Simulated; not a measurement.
A free-standing 2H monolayer of GeCl2 was relaxed with 5 functionals in a plane-wave code, cell and atoms free, the symmetry of the start kept (meshes: PBE 12×12×1, r2SCAN 12×12×1, PBEsol 12×12×1, LDA 12×12×1, HSE06 6×6×1). These are computed values for a spin-unpolarised cell that may be hypothetical; none is a measurement.

The HSE06 result:
```
CELL_PARAMETERS angstrom
3.77253 0.00000 0.00000
-1.88627 3.26711 0.00000
0.00000 0.00000 29.41634
ATOMIC_POSITIONS crystal
Ge 0.33333 0.66667 0.30595
Cl 0.66667 0.33333 0.36107
Cl 0.66667 0.33333 0.25083
```
Periodic in the plane only; c spans the vacuum.

In-plane lattice: a = 3.773 Å, b = 3.773 Å, γ = 120.0°; thickness between the outer nuclei 3.24 Å. Ge has 6 Cl at 2.72 Å; Cl has 3 Ge at 2.72 Å.

Question: How does the cell change with PBEsol?

Answer: a = 3.704 Å; the area differs by -3.6 % from HSE06's. Around Ge lie 6 Cl at 2.69 Å; around Cl lie 3 Ge at 2.69 Å.

Question: How does the cell change with r2SCAN?

Answer: a = 3.741 Å; the area differs by -1.6 % from HSE06's. Ge is surrounded by 6 Cl at 2.71 Å; Cl is surrounded by 3 Ge at 2.71 Å.

Question: Held at the r2SCAN cell, what mean stress do LDA and PBE find, and does its sign point to their own minimum?

Answer: Yes. LDA -1.67 N/m, and its relaxed area is -5.2 % from r2SCAN's; PBE +0.70 N/m, and its relaxed area is +2.6 % from r2SCAN's. Compression counts positive, so a positive stress asks for a larger cell.

Time and hardware: 7 timed runs behind this (inputs of 3 atoms) needed 5.2 s to 2 min of wall time each (median 22 s), on 2 threads of AMD EPYC 7R13 (Zen 3), plus one NVIDIA H100 GPU for 5 of the runs. Among them: LDA single point, 5.2 s on 2 threads; HSE06 relaxation, 2 min on one NVIDIA H100 GPU, with 2 threads. The times give a sense of scale, and aren't a controlled comparison. The hosts were shared with other jobs. The program was a development build.
